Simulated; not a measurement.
# What strain does to KBiTe2 (ordering on rocksalt)

KBiTe2, ordered on the rocksalt lattice (R-3m) with 4 atoms a cell, relaxed with r2SCAN in a plane-wave code. Space group R-3m (No. 166), trigonal; a = 4.566 Å, c = 24.759 Å in the conventional setting, 37.25 Å³ an atom. K is surrounded by 6 Te at 3.54 Å; Bi is surrounded by 6 Te at 3.17 Å; Te is surrounded by 3 Bi at 3.17 Å and 3 K at 3.54 Å.

The axes x, y and z are those of this cell:
```
CELL_PARAMETERS angstrom
2.28302 1.31810 8.25300
-2.28302 1.31810 8.25300
0.00000 -2.63620 8.25300
ATOMIC_POSITIONS crystal
K 0.00000 0.00000 0.00000
Bi 0.50000 0.50000 0.50000
Te 0.23778 0.23778 0.23778
Te 0.76222 0.76222 0.76222
```

Unstrained: With HSE06 the valence top lies at k = (-0.089, 0.005, 0.104) and the conduction bottom at T, 1.609 eV higher; the smallest vertical gap, at T, is 1.847 eV. Meshes: HSE06 4×4×4. Strains are changes of length per length. After each strain the atoms were relaxed again with r2SCAN within the symmetry that the strain leaves, so tilts or polar shifts that break it weren't tested; points keep the names that they have in the unstrained zone. No spin polarisation. The prototype was imposed, so other structures may be more stable.

Changes of the least gap in eV (an overlap counts as a negative gap):

| strain | volume change (%) | space group | HSE06 |
| --- | --- | --- | --- |
| isotropic +5.53 % on every length | +17.5 | R-3m | -0.318 |

Isotropic +5.53 % on every length. HSE06: the gap goes from 1.609 to 1.291 eV (-0.318 eV); the edges go from (-0.089, 0.005, 0.104) → T to (-0.109, -0.005, 0.094) → T.

Spin-orbit coupling is left out; in compounds of Pb, Bi, Tl or Hg it can lower a gap by up to about 1 eV, split its edges or invert the bands.

Where an edge lies off the special points, it is a point of the mesh or the k point where a search put PBE's edge or least direct gap, reused for the other functionals, whose own edges may lie a little apart.

Coordinates of k points refer to the reciprocal vectors of the primitive cell of the runs.

Of two timed runs behind this (HSE06 single point; inputs of 4 atoms), the shorter took 98 s of wall time and the longer 7 min, on 2 to 4 threads (processor not recorded). Launch command of the longer: `dft run input.yaml --threads 2 --pin off --max-ram 2211MiB --backend cpu --events-out ev --progress --plain --runs-dir out`. The program was a development build.
